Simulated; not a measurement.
# RuN: the cost of one run

Program: an electronic-structure code. Level of theory: DFT, PBEsol, spin-orbit coupling, plane waves, PAW. These are calculated values, not measurements.

### Step 1. Geometry

The structure is cubic, space group F-43m (No. 216). The conventional cell has a = 4.620 Å, b = 4.620 Å, c = 4.620 Å, α = 90.00°, β = 90.00°, γ = 90.00°. Around Ru (site symmetry -43m) lie 4 N at 2.00 Å. N (site symmetry -43m) is surrounded by 4 Ru at 2.00 Å.

Coordinates:

```
Ru N
1.0
     0.00000    2.31008    2.31008
     2.31008    0.00000    2.31008
     2.31008    2.31008    0.00000
Ru N
1 1
Direct
  0.00000 0.00000 0.00000
  0.25000 0.25000 0.25000
```

It is a restart: the density comes from an earlier run on this cell. In it: no atom with a moment over 0.3 μB. Earlier runs from 3 starts met this one state alone.

### Step 2. Self-consistent run

The input, input.yaml:

```yaml
crystal:
  lattice:
    - [0.0, 2.31008284, 2.31008284]
    - [2.31008284, 0.0, 2.31008284]
    - [2.31008284, 2.31008284, 0.0]
  atoms:
    - { symbol: Ru, position: [0.0, 0.0, 0.0], spin: 2, spin_axis: [0.70711, 0.70711, 0.0] }
    - { symbol: "N", position: [0.25, 0.25, 0.25] }
  symmetry: { tolerance: 0.0003 }
kpoints:
  mp_grid: { grid: [12, 12, 12], shift: [0, 0, 0] }
  band_path:
    path:
      - [-0.375, 0.0, 0.375]
      - [0.0, 0.0, 0.0]
      - [0.0, 0.0, 0.5]
      - [-0.5, -0.25, 0.25]
      - [-0.5, -0.5, 0.0]
    npoints: 13
magnetization:
  noncollinear: true
  spin_orbit: true
scf:
  occupations: { method: fermi_dirac }
  lower_state_search: "off"
  max_iter: 200
hamiltonian:
  pseudopotentials: { kind: paw_fr }
  xc: pbesol
basis:
  ecutwfc: 420
  fft_grid_basis: typed
output:
  forces: true
  stress: true
  eigenvalues: true
  bader: true
  populations: true
  elf: true
  write_potential: true
  volumetric_format: npy
  dos:
    e_range: [-12, 8]
    de: 0.05
    projected: { site_lists: { "N": ["N"], Ru: [Ru] } }
    method: { smearing: { sigma: 0.1, scheme: gaussian } }
checkpoint:
  read: saved_state
```

What time and memory should one allow on 2 threads of an x86-64 CPU, shared host?

About 2 min, with a peak of 1 GiB.
